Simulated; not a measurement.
CdBr₂ in the fluorite structure (r2SCAN geometry), in the program:

```cif
data_structure
_symmetry_space_group_name_H-M 'P 1'
_symmetry_Int_Tables_number 1
_cell_length_a 4.9079
_cell_length_b 4.9079
_cell_length_c 4.9079
_cell_angle_alpha 60.000
_cell_angle_beta 60.000
_cell_angle_gamma 60.000
_cell_volume 83.59
loop_
_atom_site_label
_atom_site_type_symbol
_atom_site_fract_x
_atom_site_fract_y
_atom_site_fract_z
_atom_site_occupancy
Cd1 Cd 0.00000 0.00000 0.00000 1
Br1 Br 0.25000 0.25000 0.25000 1
Br2 Br 0.75000 0.75000 0.75000 1
```

G0W0@PBE with 314 empty bands, a screening cutoff of 140 eV and a 4×4×4 mesh (PAW, contour deformation) gives 1.283 eV over the mesh points, from a PBE gap of 0.308 eV; it sums over 331 bands with 331 plane waves in the screening and a wave cutoff of 420 eV. G0W0 values are finite-basis, finite-mesh values. The cell comes from a prototype generator: it can be a known phase or a hypothetical one. Spin polarisation is off.

(1) Estimate the gap with starting point HSE06.

(2) Estimate the gap with starting point r2SCAN.

(3) Estimate the gap with potentials of the kind norm-conserving.

Results:

(1) 2.045 eV (+0.762 eV), from a Kohn-Sham gap of 1.408 eV.

(2) 1.719 eV (+0.436 eV), from a Kohn-Sham gap of 0.921 eV.

(3) 1.212 eV (-0.071 eV), from a Kohn-Sham gap of 0.307 eV.

The runs are scalar-relativistic, without spin-orbit coupling.

With a shallow d shell on the cation, G0W0 converges slowly in bands and cutoff, so these values are in doubt.

Time and hardware: 4 timed runs behind this (inputs of 3 atoms) took 2.5 to 6 min of wall time each, on 2 threads (processor not recorded). Launch command: `dft run input.yaml --threads 2 --pin off --max-ram 3686MiB --backend cpu --events-out ev --progress --plain --runs-dir out`. The program was a development build.
